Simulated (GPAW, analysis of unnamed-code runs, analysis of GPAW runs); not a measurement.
# Reproducing a measured charge-transition level: N on an O site in ZnO (GPAW), part 2 of 4

How near does this set-up come to the measured charge-transition level? Subject: N on an O site in ZnO. Set-up: PBE, plane waves 500 eV, 32-site cell, PBE lattice, k: the zone centre alone then 2x2x2 shifted, no spin, started with the impurity moved along one bond, dielectric constants 3.7 and 8.5 (handbook). The model is a cell of 32 host atoms with 1 O taken out and 1 N put in. The level is the Fermi energy at which two charge states have equal formation energy, after a correction for the images of the charge.

GPAW 26.7.0; PBE, plane waves 500 eV, 32-site cell, PBE lattice, k: the zone centre alone then 2x2x2 shifted, no spin, started with the impurity moved along one bond, dielectric constants 3.7 and 8.5 (handbook).

So far: Starting point; Relaxation, charge 0.

## 3. Single point, charge 0

The relaxed structure is kept, and the final numbers are taken at the final level and k-points.

This step: GPAW plane-wave PAW DFT, PBE; single point of a defect supercell.

run.py reads:

```python
import numpy as np
from ase.io import read, write
from ase.parallel import parprint, world
from gpaw import GPAW, PW

atoms = read('POSCAR')
calc = GPAW(mode=PW(500),
            xc='PBE',
            kpts={'size': (2, 2, 2), 'gamma': False},
            occupations={'name': 'fermi-dirac', 'width': 0.01},
            nbands=152,
            convergence={'density': 1e-05, 'bands': 149},
            maxiter=150,
            symmetry={'point_group': False},
            txt='gpaw.txt')
atoms.calc = calc
energy = atoms.get_potential_energy()
forces = atoms.get_forces()
parprint(f'Energy: {energy:.6f} eV, largest force {np.linalg.norm(forces, axis=1).max():.4f} eV/A')
calc.write('gs.gpw')
write('final.xyz', atoms)
for s in range(calc.get_number_of_spins()):
    parprint('Levels (eV), spin', s, calc.get_eigenvalues(kpt=0, spin=s)[-16:].round(3))
field = calc.get_electrostatic_potential()
if world.rank == 0:
    np.save('potential.npy', field)
field = calc.get_pseudo_density()
if world.rank == 0:
    np.save('density.npy', field)
```

POSCAR reads:

```
Zn O  Zn O  Zn O  Zn O  Zn O  N  Zn O  Zn O  Zn O 
 1.0000000000000000
     6.5329230732243202    0.0000000000000000    0.0000000000000000
    -3.2664615366121601    5.6575942071271372   -0.0000000039885051
     0.0000000000000000   -0.0000000073719128   10.5410797372057701
 Zn  O   Zn  O   Zn  O   Zn  O   Zn  O   N   Zn  O   Zn  O   Zn  O  
   2   2   2   2   2   2   2   2   2   1   1   2   2   2   2   2   2
Direct
  0.1652479928230093  0.3305193962997621  0.2507751148099181
  0.3347758861837842  0.1673917862128753 -0.0001861582856100
  0.3334042486938770  0.1669971964736521  0.1866281519266404
  0.1651947239106666  0.3309133113295423  0.4394080157624968
[... 1 atom line left out ...]
  0.3398883998121113  0.1700057212459285  0.5018285130703595
  0.3289557521801065  0.1642027213470793  0.6901529332879678
[... 9 atom lines left out ...]
  0.6667615244093215  0.3335200445316704  0.2581640817804511
[... 2 atom lines left out ...]
  0.6663469220029187  0.3332189432892466  0.4419840232196223
  0.6662274936487197  0.3329880646328506  0.7473355166381040
  0.8296977069827597  0.1701535155149676  0.5018776304296337
  0.8350428731326625  0.1644723218070105  0.6901998478368949
[... 3 atom lines left out ...]
  0.8336722901412061  0.6668384658312509  0.1867130030060287
[... 2 atom lines left out ...]
  0.8298963724193271  0.6596278589577695  0.5017901632943198
  0.8351407119327274  0.6702996443806798  0.6901212327421262
  0.6646717078660327  0.8320360200096595  0.9397517579109462
```

On the command line:

```console
$ OMP_NUM_THREADS=1 mpirun -n 4 gpaw python run.py > stdout
```

The log of the run:

```text
__  _  _
 | _ |_)|_||  |
 |__||  | ||/\| - 26.7.0

Input parameters:
  mode=PW(ecut=500.0),
  convergence={'density': 1e-05, 'bands': 149},
  kpts=MonkhorstPack(size=(2, 2, 2), gamma=False),
  maxiter=150,
  nbands=152,
  occupations=Occupations(name='fermi-dirac', width=0.01),
  symmetry=Symmetry(point_group=False),
  xc=XC(name='PBE')

Diagonalizing LCAO Hamiltonian
Converting LCAO to pw mode

          O       O

          ZnO     ZnO

            Zn      Zn
               O       O
          O  Zn   O  Zn

            O  Zn   N  Zn
          Zn      Zn
            Zn      Zn

             ZnO     ZnO

               Zn      Zn

Atoms  # Å, Bohr magnetons
|    | symbol |         x |        y |         z |    initial magnetic moments |
|----|--------|-----------|----------|-----------|-----------------------------|
|  0 |     Zn | -0.000076 | 1.869945 |  2.643440 | ( 0.0000,  0.0000,  0.0000) |
|  1 |     Zn |  1.640286 | 0.947035 | -0.001962 | ( 0.0000,  0.0000,  0.0000) |
|  2 |      O |  1.632614 | 0.944802 |  1.967262 | ( 0.0000,  0.0000,  0.0000) |
|  3 |      O | -0.001711 | 1.872173 |  4.631835 | ( 0.0000,  0.0000,  0.0000) |
|  4 |     Zn | -0.000622 | 1.895483 |  7.929430 | ( 0.0000,  0.0000,  0.0000) |
|  5 |     Zn |  1.665148 | 0.961823 |  5.289814 | ( 0.0000,  0.0000,  0.0000) |
|  6 |      O |  1.612681 | 0.928992 |  7.274957 | ( 0.0000,  0.0000,  0.0000) |
|  7 |      O |  0.000557 | 1.900501 |  9.905569 | ( 0.0000,  0.0000,  0.0000) |
|  8 |     Zn | -1.648350 | 4.726170 |  2.642493 | ( 0.0000,  0.0000,  0.0000) |
|  9 |     Zn |  0.002475 | 3.772357 |  0.052002 | ( 0.0000,  0.0000,  0.0000) |
| 10 |      O |  0.001769 | 3.774386 |  2.038059 | ( 0.0000,  0.0000,  0.0000) |
| 11 |      O | -1.645186 | 4.721332 |  4.630758 | ( 0.0000,  0.0000,  0.0000) |
| 12 |     Zn | -1.623874 | 4.706783 |  7.930339 | ( 0.0000,  0.0000,  0.0000) |
| 13 |     Zn |  0.000506 | 3.771992 |  5.254360 | ( 0.0000,  0.0000,  0.0000) |
| 14 |      O |  0.000343 | 3.770348 |  7.230216 | ( 0.0000,  0.0000,  0.0000) |
| 15 |      O | -1.620249 | 4.707848 |  9.906553 | ( 0.0000,  0.0000,  0.0000) |
| 16 |     Zn |  3.266471 | 1.886921 |  2.721328 | ( 0.0000,  0.0000,  0.0000) |
| 17 |     Zn |  4.893880 | 0.946712 | -0.002162 | ( 0.0000,  0.0000,  0.0000) |
| 18 |      O |  4.900708 | 0.944397 |  1.967327 | ( 0.0000,  0.0000,  0.0000) |
| 19 |      N |  3.264746 | 1.885218 |  4.658989 | ( 0.0000,  0.0000,  0.0000) |
| 20 |     Zn |  3.264720 | 1.883911 |  7.877723 | ( 0.0000,  0.0000,  0.0000) |
| 21 |     Zn |  4.864551 | 0.962660 |  5.290332 | ( 0.0000,  0.0000,  0.0000) |
| 22 |      O |  4.918028 | 0.930518 |  7.275452 | ( 0.0000,  0.0000,  0.0000) |
| 23 |      O |  3.266710 | 1.884554 |  9.854761 | ( 0.0000,  0.0000,  0.0000) |
| 24 |     Zn |  1.651303 | 4.726122 |  2.643345 | ( 0.0000,  0.0000,  0.0000) |
| 25 |     Zn |  3.268849 | 3.761880 | -0.001350 | ( 0.0000,  0.0000,  0.0000) |
| 26 |      O |  3.268115 | 3.772701 |  1.968157 | ( 0.0000,  0.0000,  0.0000) |
| 27 |      O |  1.646237 | 4.722125 |  4.631945 | ( 0.0000,  0.0000,  0.0000) |
| 28 |     Zn |  1.623653 | 4.707602 |  7.929821 | ( 0.0000,  0.0000,  0.0000) |
| 29 |     Zn |  3.267000 | 3.731907 |  5.289410 | ( 0.0000,  0.0000,  0.0000) |
| 30 |      O |  3.266402 | 3.792283 |  7.274623 | ( 0.0000,  0.0000,  0.0000) |
| 31 |      O |  1.624435 | 4.707322 |  9.905998 | ( 0.0000,  0.0000,  0.0000) |

Unit cell  # Å
| periodic |         x |         y |         z |   lengths |     angles |
|----------|-----------|-----------|-----------|-----------|------------|
|      yes |  6.532923 |  0.000000 |  0.000000 |  6.532923 |  90.000000 |
|      yes | -3.266462 |  5.657594 | -0.000000 |  6.532851 |  90.000000 |
|      yes |  0.000000 | -0.000000 | 10.541080 | 10.541080 | 120.000365 |

Number of symmetries: 1
Symmetry operations  # r_c * U_cc + t_c -> r_c
|   | kind |            matrix            |
|---|------|------------------------------|
| 0 |  E   |  1, 0, 0,  0, 1, 0,  0, 0, 1 |

BZ-sampling:
  Number of BZ points: 8
  Number of IBZ points: 4

  Monkhorst-Pack size: [2, 2, 2]
  Monkhorst-Pack shift: [0, 0, 0]

K-points  # in reciprocal-cell coordinates
|   |                                coordinates |     weight |
|---|--------------------------------------------|------------|
| 0 | (  0.25000000,  -0.25000000,  -0.25000000) | 0.25000000 |
| 1 | (  0.25000000,  -0.25000000,   0.25000000) | 0.25000000 |
| 2 | (  0.25000000,   0.25000000,  -0.25000000) | 0.25000000 |
| 3 | (  0.25000000,   0.25000000,   0.25000000) | 0.25000000 |

Plane wave coefficients: 9915
Cutoff: 500.0 eV

Spin-components: 1 (collinear spins)
Bands:           152
Projectors:      176
Spin-degeneracy: 2
Datatype:        complex128

Density:
  Valence electrons: 287.0
  Components: 1
  Grid points: [35 35 56]
  Charge: 0.0  # |e|

Potential:
  Grid points: [35 35 56]

species:
  Zn:
    name:    Zinc
    Z:       30.0
    valence: 12
    core:    18
    charge:  0.0  # [|e|]
    compensation charges:
      type: gauss
      rc: 0.37  # [Å]
      lmax: 2
    cutoffs:
      filter: 2.14  # [Å]
      core: 2.28  # [Å]
    projectors
    | kind |    occ | energy [eV] | rcut [Å] |
    |------|--------|-------------|----------|
    |   4s |  2.000 |      -5.977 |    1.286 |
    |   4p |  0.000 |      -1.117 |    1.270 |
    |   3d | 10.000 |     -10.142 |    1.180 |
    |    s |        |      21.234 |    1.286 |
    |    p |        |      26.095 |    1.270 |
    |    d |        |      17.070 |    1.180 |

    Using partial waves for Zn as LCAO basis

  O:
    name:    Oxygen
    Z:       8.0
    valence: 6
    core:    2
    charge:  0.0  # [|e|]
    compensation charges:
      type: gauss
      rc: 0.21  # [Å]
      lmax: 2
    cutoffs:
      filter: 1.17  # [Å]
      core: 0.83  # [Å]
    projectors
    | kind |    occ | energy [eV] | rcut [Å] |
    |------|--------|-------------|----------|
    |   2s |  2.000 |     -23.961 |    0.688 |
    |   2p |  4.000 |      -9.029 |    0.598 |
    |    s |        |       3.251 |    0.688 |
    |    p |        |      18.182 |    0.598 |
    |    d |        |       0.000 |    0.619 |

    Using partial waves for O as LCAO basis

  N:
    name:    Nitrogen
    Z:       7.0
    valence: 5
    core:    2
    charge:  0.0  # [|e|]
    compensation charges:
      type: gauss
      rc: 0.18  # [Å]
      lmax: 2
    cutoffs:
      filter: 1.11  # [Å]
      core: 0.96  # [Å]
    projectors
    | kind |    occ | energy [eV] | rcut [Å] |
    |------|--------|-------------|----------|
    |   2s |  2.000 |     -18.583 |    0.603 |
    |   2p |  3.000 |      -7.089 |    0.529 |
    |    s |        |       8.629 |    0.603 |
    |    p |        |      20.123 |    0.529 |
    |    d |        |       0.000 |    0.577 |

    Using partial waves for N as LCAO basis

Reference energy: -813875.732468  # eV

eigensolver:
  PPCG
  Converge bands: 149
  niter=2

density mixing:
  MSR1-Mixer
  Pratt-step length: 0.05
  Maximum mixing coefficient: 0.75
  Old densities: 10
  SVD Regularization: 0.005
  Good broyden scale: 1.0
  Trust region scale: 1.0
  Backstep threshold: 4.0
  History deletion threshold: 6.0
  Fourier metric: weight=20.0, sigma=0.015

occupation numbers:
  Fermi-Dirac:
    width: 0.0100  # eV

poisson solver:
  ecut: 4000.0  # eV

xc functional:
  name: PBE with 2 nearest neighbor stencil

convergence criteria:
- Maximum integral of absolute [dens]ity change: 1e-05 electrons / valence electron
- Maximum [total energy] change in last 3 cyles: 0.0005 eV / valence electron
- Maximum integral of absolute [eigenst]ate change: 4e-08 eV^2 / valence electron
maximum number of iterations: 150

SCF iterations
|iter     | |      energy | eigst |  dens |
|---------|-|-------------|-------|-------|
|iter:   1| | -162.676363 | +0.84 |       |
|iter:   2| | -155.997902 | -0.25 | -0.98 |
|iter:   3| | -139.028658 | +0.95 | -1.03 |
|iter:   4| | -139.650796 | +0.07 | -1.59 |
|iter:   5| | -139.809299 | -0.57 | -1.89 |
|iter:   6| | -139.768127 | -0.92 | -2.30 |
|iter:   7| | -139.768345c| -1.25 | -2.75 |
|iter:   8| | -139.769586c| -1.57 | -2.88 |
|iter:   9| | -139.769814c| -1.84 | -3.16 |
|iter:  10| | -139.769984c| -2.07 | -3.48 |
[... 50 further cycles ...]
|iter:  61| | -139.770153c| -6.74 |-12.03c|
|iter:  62| | -139.770153c| -6.85 |-11.94c|
|iter:  63| | -139.770153c| -6.90 |-12.06c|
|iter:  64| | -139.770153c| -7.03 |-12.02c|
|iter:  65| | -139.770153c| -7.11 |-12.17c|
|iter:  66| | -139.770153c| -7.13 |-12.02c|
|iter:  67| | -139.770153c| -7.04 |-12.11c|
|iter:  68| | -139.770153c| -7.21 |-12.04c|
|iter:  69| | -139.770153c| -7.26 |-11.95c|
|iter:  70| | -139.770153c| -7.43c|-11.87c|

Converged in 70 steps
Energy contributions relative to reference atoms: (reference = -813875.732468)

Energy contributions:
  Kinetic:         258.570479
  Coulomb:        -216.039329
  Zero:              0.118111
  External:          0.000000
  Xc:             -182.417731
  Entropy:          -0.003367
  Spinorbit:         0.000000
  ----------------------------
  Free energy:    -139.771837
  Extrapolated:   -139.770153

dipole moment: (-0.578220, 0.339756, 50.802600)  # |e|*Ang

Fermi level: 3.755
Eigenvalues  # (at kpt = [0.250, -0.250, -0.250])
| band index |      eig [eV] | occ [0-2] |
|------------|---------------|-----------|
|          0 |       -14.159 |     2.000 |
|        ... |               |           |
|        135 |         2.770 |     2.000 |
|        136 |         2.947 |     2.000 |
|        137 |         2.962 |     2.000 |
|        138 |         3.069 |     2.000 |
|        139 |         3.115 |     2.000 |
|        140 |         3.396 |     2.000 |
|        141 |         3.494 |     2.000 |
|        142 |         3.725 |     1.902 |
|        143 |         3.787 |     0.076 |
[...]
|        147 |         8.423 |     0.000 |
|        148 |         8.740 |     0.000 |
|        149 |         9.267 |     0.000 |
|        150 |         9.361 |     0.000 |
|        151 |         9.396 |     0.000 |

No gap
No difference between direct/indirect transitions

Forces  # eV/Ang
|        x |        y |        z |
|----------|----------|----------|
| -0.06193 |  0.01290 | -0.03271 |  # Zn   0
|  0.01133 |  0.01976 | -0.16368 |  # Zn   1
|  0.10141 | -0.02417 |  0.17403 |  # O    2
|  0.06895 | -0.02785 |  0.15706 |  # O    3
| -0.04209 |  0.00373 | -0.16965 |  # Zn   4
| -0.16321 |  0.12538 | -0.08614 |  # Zn   5
|  0.04233 | -0.00103 |  0.11073 |  # O    6
|  0.02018 | -0.03371 |  0.11820 |  # O    7
|  0.00310 | -0.00326 | -0.19668 |  # Zn   8
|  0.00805 | -0.00491 | -0.10752 |  # Zn   9
[...]
|  0.05285 | -0.04444 |  0.15643 |  # O   27
| -0.02117 |  0.03555 | -0.17036 |  # Zn  28
| -0.19261 |  0.08653 | -0.08408 |  # Zn  29
|  0.02648 | -0.03402 |  0.11238 |  # O   30
|  0.03172 | -0.00094 |  0.11784 |  # O   31

# Writing to gs.gpw (mode='')
```

Hardware: 4 MPI ranks of Arm Neoverse V1, shared host.

The run converged, but on settings that a careful run would not use, so its numbers are not the defect's.

(Continued in part 3 of 4.)

[Logs are printed without paths, hosts, clocks, repeated set-up lines and the standing remarks that a program may print on its own settings, such as how far it seeks lower states.]

[Hosts, paths, dates, database ids (printed as entryN), source tags and the programs' standing remarks are cut or masked in the printed files.]

[For some hosts the program warned that the k-mesh of the response run may be too coarse for force constants and the static dielectric constant; such warnings are not shown here.]
